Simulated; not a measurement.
## OsO2 (CdI2-type structure)

Level of theory: DFT, PBE, scalar-relativistic, collinear spin; plane waves to 420 eV with PAW datasets, Γ-centred 14×14×6 mesh, 0.05 eV Gaussian smearing. The datasets are the program's generated set soft_2.

```cif
data_structure
_symmetry_space_group_name_H-M 'P 1'
_symmetry_Int_Tables_number 1
_cell_length_a 2.7789
_cell_length_b 2.7789
_cell_length_c 5.9506
_cell_angle_alpha 90.000
_cell_angle_beta 90.000
_cell_angle_gamma 120.000
_cell_volume 39.80
loop_
_atom_site_label
_atom_site_type_symbol
_atom_site_fract_x
_atom_site_fract_y
_atom_site_fract_z
_atom_site_occupancy
Os1 Os 0.00000 0.00000 0.00000 1
O1 O 0.33333 0.66667 0.21686 1
O2 O 0.66667 0.33333 0.78314 1
```

This is a trial structure; measured cells of the compound in the Crystallography Open Database are in space group P42/mnm.

Magnetic state: non-magnetic, site spin moments none.

Task: Which orbitals carry the states at the Fermi level, and how many states are there?

Result: Within 0.1 eV of it: Os 5d 70 %, O 2p 29 % (shares among the projected shells). The density of states at the Fermi level is about 1.5 states/eV per cell, averaged over 0.3 eV.

Density of states (tetrahedra, averaged over 0.4 eV; states/eV per cell of 3 atoms; energy in eV from the Fermi level; projections on Löwdin-orthogonalised atomic orbitals, summed over sites):

| E | total | O 2p | Os 5d up | Os 5d down | O 2s | Os 6s |
| --- | --- | --- | --- | --- | --- | --- |
| -7.65 | 1.89 | 0.87 | 0.41 | 0.41 | 0.08 | 0.09 |
| -7.25 | 1.49 | 0.77 | 0.33 | 0.33 | 0.03 | 0.03 |
| -6.85 | 3.61 | 1.99 | 0.68 | 0.68 | 0.13 | 0.09 |
| -6.45 | 1.69 | 0.89 | 0.34 | 0.34 | 0.06 | 0.04 |
| -6.05 | 3.85 | 2.12 | 0.76 | 0.76 | 0.13 | 0.05 |
| -5.65 | 2.65 | 1.66 | 0.38 | 0.38 | 0.13 | 0.05 |
| -5.25 | 2.59 | 1.78 | 0.32 | 0.32 | 0.09 | 0.02 |
| -4.85 | 1.09 | 0.71 | 0.16 | 0.16 | 0.03 | 0.01 |
| -4.45 | 0.96 | 0.62 | 0.14 | 0.14 | 0.03 | 0.01 |
| -4.05 | 2.84 | 2.30 | 0.21 | 0.21 | 0.05 | 0.01 |
| -3.65 | 2.79 | 2.34 | 0.17 | 0.17 | 0.05 | 0.01 |
| -3.25 | 1.87 | 1.70 | 0.06 | 0.06 | 0.03 | 0.00 |
| -2.85 | 0.64 | 0.35 | 0.13 | 0.13 | 0.02 | 0.01 |
| -2.45 | 0.92 | 0.45 | 0.21 | 0.21 | 0.02 | 0.01 |
| -2.05 | 1.50 | 0.64 | 0.40 | 0.40 | 0.03 | 0.01 |
| -1.65 | 1.55 | 0.65 | 0.44 | 0.44 | 0.02 | 0.01 |
| -1.25 | 1.33 | 0.66 | 0.33 | 0.33 | 0.00 | 0.00 |
| -0.85 | 1.70 | 0.80 | 0.44 | 0.44 | 0.00 | 0.01 |
| -0.45 | 1.64 | 0.66 | 0.48 | 0.48 | 0.00 | 0.01 |
| -0.05 | 1.50 | 0.45 | 0.51 | 0.51 | 0.00 | 0.02 |
| 0.35 | 1.54 | 0.29 | 0.61 | 0.61 | 0.00 | 0.02 |
| 0.75 | 1.32 | 0.25 | 0.52 | 0.52 | 0.00 | 0.03 |
| 1.15 | 1.51 | 0.26 | 0.60 | 0.60 | 0.00 | 0.04 |
| 1.55 | 0.00 | 0.00 | 0.00 | 0.00 | 0.00 | 0.00 |
| 1.95 | 0.01 | 0.00 | 0.00 | 0.00 | 0.00 | 0.00 |
| 2.35 | 1.22 | 0.47 | 0.33 | 0.33 | 0.06 | 0.01 |
| 2.75 | 2.60 | 1.09 | 0.70 | 0.70 | 0.07 | 0.02 |
| 3.15 | 3.22 | 1.31 | 0.88 | 0.88 | 0.09 | 0.01 |
| 3.55 | 2.82 | 1.13 | 0.74 | 0.74 | 0.16 | 0.01 |
| 3.95 | 0.22 | 0.07 | 0.04 | 0.04 | 0.03 | 0.05 |
| 4.35 | 0.15 | 0.02 | 0.00 | 0.00 | 0.03 | 0.08 |
| 4.75 | 0.17 | 0.03 | 0.00 | 0.00 | 0.03 | 0.10 |
| 5.15 | 0.20 | 0.04 | 0.01 | 0.01 | 0.03 | 0.11 |
| 5.55 | 0.24 | 0.06 | 0.01 | 0.01 | 0.03 | 0.14 |
| 5.95 | 0.30 | 0.07 | 0.01 | 0.01 | 0.03 | 0.17 |

These numbers lack spin–orbit coupling. The structure is built of weakly bound layers, and this functional has no dispersion term, so their spacing and all that hangs on it (volume, the soft elastic constants, low modes, dielectric constants) are poorly given. Compounds of this kind are often insulators, so the metal found may come from the functional, which lacks a U or exact exchange, or from the structure.

Time and hardware: the run behind this (3 atoms in its input, 2 SCF iterations) took 34 s (wall time) on 2 threads of Arm Neoverse V2, with a peak memory of 0.63 GiB. Command: `dft run input.yaml --threads 2 --pin off --max-ram 2662MiB --backend cpu --events-out ev --progress --plain --runs-dir out`. The host was shared, so the time is rough. The program was a development build.
